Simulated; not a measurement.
Stability checks on a candidate for Co₂Si₅Ru₃

The structure comes from a generated guess, relaxed at this level; another structure or a mixture of phases may lie lower.

These are results of an electronic-structure code, DFT PBE, scalar-relativistic, plane waves, PAW, not measurements. Plane waves to 420 eV, a 12×12×4 mesh through Γ for the 10-atom cell and 0.10 eV Gaussian smearing; no spin polarisation.

Space group P4/mmm (No. 123). a = 2.912 Å, b = 2.912 Å, c = 14.067 Å, α = 90.00°, β = 90.00°, γ = 90.00°
| atom | site | symmetry | x | y | z |
| --- | --- | --- | --- | --- | --- |
| Co | 2g | 4mm | 0.0000 | 0.0000 | 0.3023 |
| Si | 1c | 4/mmm | 0.5000 | 0.5000 | 0.0000 |
| Si | 2h | 4mm | 0.5000 | 0.5000 | 0.2098 |
| Si | 2h | 4mm | 0.5000 | 0.5000 | 0.3948 |
| Ru | 2g | 4mm | 0.0000 | 0.0000 | 0.8950 |
| Ru | 1b | 4/mmm | 0.0000 | 0.0000 | 0.5000 |

The zero of energy is the elements' standard structures at the same level; no fitted shifts are applied.

**Question.** These tests were run: energy against the elements; phonons at Γ. What do they show?

**Answer.**

```
                       test                       result
energy against the elements                −0.52 eV/atom
               phonons at Γ  lowest optical mode 64 cm⁻¹
```

It fails none of these tests. Other phases of the system weren't compared here, so this isn't yet thermodynamic stability. Phonons away from Γ weren't computed.

Trial moments died out on the coarse mesh, so the last step has no spin; another magnetic start might hold. The run for the phonons used a 12×12×4 k mesh and Fermi–Dirac smearing of 0.15 eV.

Wall times, where recorded: PBE single point (10 atoms), 17 s; PBE cell relaxation (3 runs, 10 atoms), 22 s to 2.2 min each; PBE phonon run, 18 min. They ran on 4 threads of Intel Xeon at 2.5 GHz (Skylake/Cascade Lake). Launch command: `dft run input.yaml --threads 4 --pin off --max-ram 8192MiB --backend cpu --events-out ev --progress --plain --runs-dir out`. This isn't a like-for-like benchmark. The hosts were shared, and the program was a development build.
